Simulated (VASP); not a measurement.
# Si11Ge5 (R3m) in VASP: notebook, part 3 of 3

VASP 6.6.1. Earlier steps stand in the parts before.

### 5 Relaxation of cell and atoms, PBEsol

This run uses another cell than the first one, of 20.80 Å³/atom, 0.992 times its volume.

The input, INCAR:

```
  ALGO = Normal
  EDIFF = 1E-7
  EDIFFG = -0.005
  ENCUT = 600
  GGA = PS
  IBRION = 2
  ISIF = 3
  ISMEAR = 0
  KPAR = 4
  LASPH = True
  LCHARG = False
  LREAL = False
  LWAVE = False
  NELM = 80
  NSW = 90
  PREC = Accurate
  SIGMA = 0.03
```

The input, KPOINTS:

```
k-points
0
Gamma
  6 6 5
```

The input, POSCAR:

```
Si11Ge5                                 
1.0
   -0.0000000000      5.5008075793      5.5008075793
    5.5005323715      0.0002752078      5.5005323715
    5.5008075793      5.5008075793      0.0000000000
  Si              Ge            
    11     5
Direct
     0.3776190634823323    0.3778351564721078    0.3722728900227800
     0.3764213324587912    0.8709239256361103    0.3762334094463072
     0.3764213324587912    0.8709239256361103    0.8764213324587913
     0.8722728900227797    0.3778351564721078    0.3722728900227800
     0.8722728900227797    0.3778351564721078    0.8776190634823324
     0.8762334094463072    0.8709239256361103    0.8764213324587913
     0.2538546629681781    0.7486970352458038    0.2487241508930091
     0.2486577272225478    0.7540268183323565    0.7486577272225480
     0.7487221705637703    0.2538334883086891    0.2487221705637703
     0.7487241508930093    0.7486970352458038    0.2487241508930091
     0.7487241508930093    0.7486970352458038    0.7538546629681779
     0.3735528809175876    0.3793413572472374    0.8735528809175875
     0.8750399229684133    0.8748802310947608    0.3750399229684130
     0.2485481501595308    0.2485165843182969    0.2543871153626414
     0.2485481501595308    0.2485165843182969    0.7485481501595308
     0.7543871153626416    0.2485165843182969    0.7485481501595308
```

Potentials or basis: VASP PAW PBE potentials, release 64 (Si, Ge_d).

Run with:

```sh
$ cat potpaw_PBE.64/Si/POTCAR potpaw_PBE.64/Ge_d/POTCAR > POTCAR
$ mpirun -np 4 vasp_std > vasp.out
```

OUTCAR:

```text
EDIFF = 1E-7
   EDIFFG = -0.005
   ENCUT = 600
   GGA = PS
   IBRION = 2
   ISIF = 3
   ISMEAR = 0
   LASPH = True
   LREAL = False
   NELM = 80
   NSW = 90
   PREC = Accurate

 ion  position               nearest neighbor table
   1  0.378  0.378  0.372-   7 2.36   9 2.36  15 2.39  14 2.39
   2  0.376  0.871  0.376-   7 2.36  10 2.36   8 2.37  14 2.40
   3  0.376  0.871  0.876-   7 2.36  11 2.36   8 2.37  15 2.40
   4  0.872  0.378  0.372-  10 2.36   9 2.36  14 2.39  16 2.39
   5  0.872  0.378  0.878-  11 2.36   9 2.36  15 2.39  16 2.39
   6  0.876  0.871  0.876-  11 2.36  10 2.36   8 2.37  16 2.40
[... 8 lines left out ...]
  15  0.249  0.249  0.749-   1 2.39   5 2.39   3 2.40  12 2.42
  16  0.754  0.249  0.749-   4 2.39   5 2.39   6 2.40  12 2.42

  LATTYP: Found a trigonal (rhomboedric) cell.
 ALAT       =     7.7789274849
 COS(alpha) =     0.4999499664

  Lattice vectors:

 A1 = (  -0.0002752078,  -5.5005323715,   5.5005323715)
 A2 = (   5.5005323715,  -5.5005323715,  -0.0002752078)
 A3 = (   5.5005323715,   0.0002752078,   5.5005323715)

Analysis of symmetry for initial positions (statically):
=====================================================================
 Subroutine PRICEL returns:
 Original cell was already a primitive cell.

 Routine SETGRP: Setting up the symmetry group for a
 trigonal (rhombohedral) supercell.

 Subroutine GETGRP returns: Found  6 space group operations
 (whereof  2 operations were pure point group operations)
 out of a pool of 12 trial point group operations.

The static configuration has the point symmetry C_1h.
 The point group associated with its full space group is C_3v.

Analysis of symmetry for dynamics (positions and initial velocities):
=====================================================================
 Subroutine PRICEL returns:
 Original cell was already a primitive cell.

 Routine SETGRP: Setting up the symmetry group for a
 trigonal (rhombohedral) supercell.

 Subroutine GETGRP returns: Found  6 space group operations
 (whereof  2 operations were pure point group operations)
 out of a pool of 12 trial point group operations.

The dynamic configuration has the point symmetry C_1h.
 The point group associated with its full space group is C_3v.

 Subroutine INISYM returns: Found  6 space group operations
 (whereof  2 operations are pure point group operations),
 and found     1 'primitive' translations

----------------------------------------------------------------------------------------

                                     Primitive cell

  volume of cell :     332.8716

  direct lattice vectors                    reciprocal lattice vectors
     0.000000000  5.500807579  5.500807579    -0.090898018  0.090898018  0.090893471
     5.500532372  0.000275208  5.500532372     0.090902566 -0.090902566  0.090902566
     5.500807579  5.500807579  0.000000000     0.090893471  0.090898018 -0.090898018

  length of vectors
     7.779316683  7.778927485  7.779316683     0.157437360  0.157447863  0.157437360

  position of ions in fractional coordinates (direct lattice)
     0.377619063  0.377835156  0.372272890
     0.376421332  0.870923926  0.376233409
[... 85 lines left out ...]
  0.166667  0.000000  0.000000      2.000000
  0.333333 -0.000000  0.000000      2.000000
  0.500000 -0.000000  0.000000      1.000000
  0.000000  0.166667  0.000000      2.000000
  0.166667  0.166667  0.000000      2.000000
[... 16 lines left out ...]
  0.333333  0.000000  0.200000      2.000000
  0.500000 -0.000000  0.200000      2.000000
 [... further k-points ...]
   k-points           NKPTS =     92   k-points in BZ     NKDIM =     92   number of bands    NBANDS=     68
   number of dos      NEDOS =    301   number of ions     NIONS =     16
   total plane-waves  NPLWV = 262144
   dimension x,y,z NGX =    64 NGY =   64 NGZ =   64
   dimension x,y,z NGXF=   128 NGYF=  128 NGZF=  128
   ions per type =              11   5
   NGX,Y,Z   is equivalent  to a cutoff of  13.68, 13.68, 13.68 a.u.
   NGXF,Y,Z  is equivalent  to a cutoff of  27.35, 27.36, 27.35 a.u.
 SYSTEM =  unknown system
   PREC   = accura    normal or accurate (medium, high low for compatibility)
   ISTART =      0    job   : 0-new  1-cont  2-samecut
   ICHARG =      2    charge: 1-file 2-atom 10-const
   ISPIN  =      1    spin polarized calculation?
   LNONCOLLINEAR =      F non collinear calculations
   LSORBIT =      F    spin-orbit coupling
   LASPH  =      T    aspherical Exc in radial PAW
   ENCUT  =  600.0 eV  44.10 Ry    6.64 a.u.  15.54 15.54 15.54*2*pi/ulx,y,z
   NELM   =     80;   NELMIN=  2; NELMDL= -5     # of ELM steps
   EDIFF  = 0.1E-06   stopping-criterion for ELM
   LREAL  =      F    real-space projection
   EDIFFG = -.5E-02   stopping-criterion for IOM
   NSW    =     90    number of steps for IOM
   IBRION =      2    ionic relax: 0-MD 1-quasi-New 2-CG
   NFREE  =      1    steps in history (QN), initial steepest desc. (CG)
   ISIF   =      3    stress and relaxation
   ISYM   =      2    0-nonsym 1-usesym 2-fastsym
   POTIM  = 0.5000    time-step for ionic-motion
   TEBEG  =    0.0;   TEEND  =   0.0 temperature during run
   PSTRESS=    0.0 pullay stress
   NELECT =     114.0000    total number of electrons
   NUPDOWN=      -1.0000    fix difference up-down
   EMIN   =  10.00;   EMAX   =-10.00  energy-range for DOS
   EFERMI =   0.00;   METHOD = LEGACY
   ISMEAR =     0;   SIGMA  =   0.03  broadening in eV -4-tet -1-fermi 0-gaus
   EFERMI_NEDOS =   21; number of points for ismear=-14 and -15
   IALGO  =     38    algorithm
   IMIX   =      4    mixing-type and parameters
     AMIX     =   0.40;   BMIX     =  1.00
     AMIX_MAG =   1.60;   BMIX_MAG =  1.00
  volume/ion in A,a.u.               =      20.80       140.40
  Fermi-wavevector in a.u.,A,eV,Ry     =   1.145383  2.164461 17.849524  1.311903
  Thomas-Fermi vector in A             =   2.282072
   LORBIT       =      0    0 simple, 1 ext, 2 COOP (PROOUT), +10 PAW based schemes
   GGA     = PS    functional components
   LHFCALC =     F    Hartree Fock is set to
   AEXX    =    0.0000 exact exchange contribution
   IVDW    =     0    specifies the selected vdW correction
   LEPSILON=     F    determine dielectric tensor
   LRPA    =     F    only Hartree local field effects (RPA)
 conjugate gradient relaxation of ions
 non-spin polarized calculation
 Gauss-broadening in eV      SIGMA  =   0.03
  energy-cutoff  :      600.00
  volume of cell :      332.87
 maximum number of plane-waves:     11180
 NGX is ok and might be reduce to    64
   NGX = 31   NGY = 31   NGZ = 31

--------------------------------------- Ionic step        1  -------------------------------------------

 number of electron     113.9999997 magnetization

 Free energy of the ion-electron system (eV)
  ---------------------------------------------------
  ext. energy  EPLUGINS =         0.00000000
  ---------------------------------------------------
  free energy    TOTEN  =       -87.74894616 eV

  energy without entropy =      -87.74894616  energy(sigma->0) =      -87.74894616

------------------------ aborting loop because EDIFF is reached ----------------------------------------

  FORCE on cell =-STRESS in cart. coord.  units (eV):
  Direction    XX          YY          ZZ          XY          YZ          ZX
  --------------------------------------------------------------------------------------
  -------------------------------------------------------------------------------------
  Total        0.0160900      0.0160900      0.0160900     -0.0346157     -0.0346157      0.0346157
  in kB        0.0774443      0.0774443      0.0774443     -0.1666123     -0.1666123      0.1666123
  external PRESSURE =       0.0774443 kB  Pullay stress =       0.0000000 kB
[... 87 lines left out ...]
--------------------------------------- Ionic step        3  -------------------------------------------

 number of electron     113.9999997 magnetization

 Free energy of the ion-electron system (eV)
  ---------------------------------------------------
  ext. energy  EPLUGINS =         0.00000000
  ---------------------------------------------------
  free energy    TOTEN  =       -87.74896095 eV

  energy without entropy =      -87.74896095  energy(sigma->0) =      -87.74896095

 E-fermi :   5.6244     XC(G=0):  -9.7602

 val. band max:        5.4957546930   @ k =   0.0000   0.0000   0.0000
 cond. band min:       5.7618514428   @ k =   0.0000   0.0000   0.0000
 fundamental gap:      0.2660967498
 Fermi energy:         5.6243859893

 k-point     1 :       0.0000    0.0000    0.0000
  band No.  band energies     occupation
      1     -18.8867      2.00000
      2     -18.8867      2.00000
      3     -18.8192      2.00000
      4     -18.7892      2.00000
      5     -18.7892      2.00000
      6     -18.7857      2.00000
[... 1693 lines left out ...]
     67       8.5657      0.00000
     68       9.0102      0.00000

 [... further k-points ...]
[... 5 lines left out ...]
  --------------------------------------------------------------------------------------
  -------------------------------------------------------------------------------------
  Total        0.0192334      0.0192334      0.0192334      0.0027762      0.0027762     -0.0027762
  in kB        0.0925656      0.0925656      0.0925656      0.0133614      0.0133614     -0.0133614
  external PRESSURE =       0.0925656 kB  Pullay stress =       0.0000000 kB
[... 31 lines left out ...]
  FREE ENERGIE OF THE ION-ELECTRON SYSTEM (eV)
  ---------------------------------------------------
  free  energy   TOTEN  =       -87.7489609541 eV

  energy  without entropy=      -87.7489609541  energy(sigma->0) =      -87.74896095

 reached required accuracy - stopping structural energy minimisation
```

It took 18 min on 4 MPI ranks of Intel Xeon Platinum 8488C (Sapphire Rapids), shared host; peak memory 1.9 GiB.

Results:

```
Free energy                  : -87.7490 eV
Energy gained by relaxing    : 0.0 meV/atom
Ionic steps                  : 3
Pressure after relaxing      : 0.0 GPa
Largest force after relaxing : 0.004 eV/Å
Band gap on the k mesh       : 0.27 eV, direct
```

Forces in eV/Å, atoms in the order of the input:
```
Si   0.001 -0.001  0.003
Si  -0.001  0.001 -0.001
Si  -0.001  0.001 -0.001
Si   0.001 -0.003  0.001
Si   0.003 -0.001  0.001
Si  -0.001  0.001 -0.001
Si   0.000  0.000  0.000
Si   0.000  0.000  0.000
Si  -0.001  0.001 -0.001
Si   0.000  0.000  0.000
Si   0.000  0.000  0.000
Ge   0.002 -0.002  0.002
Ge   0.000  0.000  0.000
Ge   0.000  0.002 -0.002
Ge  -0.002  0.000 -0.002
Ge  -0.002  0.002  0.000
```

Final structure:
```
Si Ge
1.0
     0.00000    5.50062    5.50062
     5.50105   -0.00043    5.50105
     5.50062    5.50062    0.00000
Si Ge
11 5
Direct
  0.37763 0.37782 0.37227
  0.37644 0.87088 0.37624
  0.37644 0.87088 0.87644
  0.87227 0.37782 0.37227
  0.87227 0.37782 0.87763
  0.87624 0.87088 0.87644
  0.25384 0.74873 0.24871
  0.24865 0.75406 0.74865
  0.74872 0.25385 0.24872
  0.74871 0.74873 0.24871
  0.74871 0.74873 0.75384
  0.37355 0.37934 0.87355
  0.87505 0.87485 0.37505
  0.24854 0.24853 0.25439
  0.24854 0.24853 0.74854
  0.75439 0.24853 0.74854
```

Levels at points of the mesh, in eV from the valence-band top:
```csv
k point,band 54,band 55,band 56,band 57,band 58,band 59,band 60,band 61
"(0.00, 0.00, 0.00)",-1.14,-0.03,0.00,0.00,0.27,0.47,0.47,0.63
"(0.50, 0.00, 0.00)",-0.86,-0.86,-0.78,-0.74,1.07,1.34,1.36,1.49
"(0.00, 0.50, 0.00)",-0.93,-0.93,-0.68,-0.68,1.11,1.32,1.32,1.51
"(0.50, 0.50, 0.00)",-1.54,-1.41,-1.36,-1.27,0.87,1.07,2.09,2.19
```

Caveat: the PAW data sets were made with another functional, which shifts forces and pressure a little; an odd mesh through Γ misses points on the zone boundary, where band edges often lie.
